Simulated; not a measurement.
Level: PBE, with U_eff = 2.13 eV on Rh d (all-electron-ortho-atomic projectors), dipole correction along c, collinear spin; 420 eV; 4×2×1 (shifted by 0, 0.5, 0 steps) mesh; fermi-dirac occupations (width 0.1 eV); the program, fixed geometry.

Computed maps in the lattice plane spanned by b (left to right, 11.90 Å, 26 points from zero) and c (bottom to top, 19.37 Å, 26 points from zero), 90° apart, at height 0.017 along a. The fields are smooth PAW ones with compensation charges, not the true ones near nuclei.

Valence density. Digits on a logarithmic scale: 0 up to 0.03 e/Å³, each further digit a factor of 1.6, 9 from 1.3 e/Å³ up:
```
00000000000000000000000000
00000000000000000000000000
00000000000000000000000000
00000000000000000000000000
00000000000000000000000000
00000000000000000000000000
00000000000000000000000000
00000000000000000000000000
00110000000000000000001110
34565421012355431000235654
56999843234799963222469997
56999753335899964323469997
66555445654556544455445566
99744479997433336999744589
99743379996322236999743589
65321124542111112454222346
10000000000000000000000000
00000000000000000000000000
00000000000000000000000000
00000000000000000000000000
00000000000000000000000000
00000000000000000000000000
00000000000000000000000000
00000000000000000000000000
00000000000000000000000000
00000000000000000000000000
```

Task: The cell is Y$_{2}$In$_{8}$Rh. Which atoms lie within 0.2 Å of this plane, and where (fractions of b and c)?

Result: Rh at (1.00, 0.44), Y at (0.31, 0.44), Y at (0.70, 0.44), In at (0.49, 0.56), In at (0.12, 0.56), In at (0.89, 0.56). The whole cell:
```
CELL_PARAMETERS angstrom
4.52459 0.00000 0.00000
0.01160 11.89638 0.00000
0.00000 0.00000 19.36866
ATOMIC_POSITIONS crystal
Rh 0.01689 0.99575 0.44028
Y 0.00186 0.30611 0.44495
Y 0.98514 0.69606 0.44130
In 0.98723 0.49072 0.55643
In 0.51406 0.50330 0.44009
In 0.98738 0.12461 0.55948
In 0.51057 0.12274 0.43885
In 0.99521 0.88819 0.56115
In 0.49407 0.87871 0.43998
In 0.49447 0.30457 0.55884
In 0.49003 0.69580 0.55993
```

The state carries no moments; the state need not be the lowest.

Origin: a slab in vacuum, so it need not be a known compound. Caveats: the exchange-correlation potential is rough where the density is thin; the k mesh is coarse if the cell is a metal.

Run time: the run behind this (11 atoms in its input) took 85 s (wall time) on 4 threads (processor not recorded). The program was a development build.
